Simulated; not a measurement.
The elements of this relaxed trial crystal are hidden behind letters.

```
lattice vectors (Å)
   4.3977    0.0000    0.0000
   0.0000    4.3977    0.0000
   0.0000    0.0000   12.3927
fractional positions
X 0.0000 0.0000 0.7514
X 0.5000 0.5000 0.0000
X 0.0000 0.0000 0.2486
Z 0.5000 0.5000 0.5000
Q 0.5000 0.0000 0.8757
Q 0.0000 0.5000 0.1243
Q 0.5000 0.0000 0.3726
Q 0.0000 0.5000 0.6274
```

The calculation used DFT PBE, scalar-relativistic, plane waves, PAW. Settings of the last relaxation (8-atom cell): 420 eV, 8×8×4 k points, Gaussian smearing of 0.01 eV, no spin polarisation.

```
Space group                              : P-4m2 (No. 115)
Conventional cell                        : a = 4.398 Å, c = 12.393 Å
Volume per atom                          : 29.96 Å³
Density                                  : 5.91 g/cm³
Formation energy                         : −0.527 eV/atom
Gap on the 8×8×4 mesh of the 8-atom cell : 0.09 eV
```

Energies are uncorrected and count from the elements' standard states at the same level.

**Question.** X is a d-block element of period 5, Z is a d-block element of period 6 and Q is a p-block element of period 4. Which elements are they?

**Answer.** X = Cd, Z = Hg, Q = Se, so the formula is Cd3HgSe4. Density times volume gives a mean mass of 5.91 × 29.96/1.6605 = 106.6 u per atom, and this set has 106.7 u. Cd on a site of symmetry 2mm is surrounded by 4 Se at 2.68 Å; Hg has 4 Se at 2.71 Å; around Se on its first site lie 4 Cd at 2.68 Å; 2 more sites not described. Other sets within the hints have nearly the same mass, so mass alone doesn't settle it; this one was computed.

Spin–orbit coupling, which can matter for Hg, is left out. Kohn–Sham gaps at this level usually fall short of measured ones. The missing spin–orbit coupling can work the other way here. A structure relaxed within its symmetry needn't be a true minimum.

Wall-clock times with 8 atoms in the input, where recorded: PBE single point, 11 s; PBE cell relaxation (2 runs), 64 s to 5 min each. They ran on one thread of Arm Neoverse V2. Launch command: `dft run input.yaml --threads 1 --pin off --max-ram 2560MiB --backend cpu --events-out ev --progress --plain --runs-dir out`. The times give a sense of scale, and aren't a controlled comparison. The hosts were shared, so the times are rough. The program was a development build.
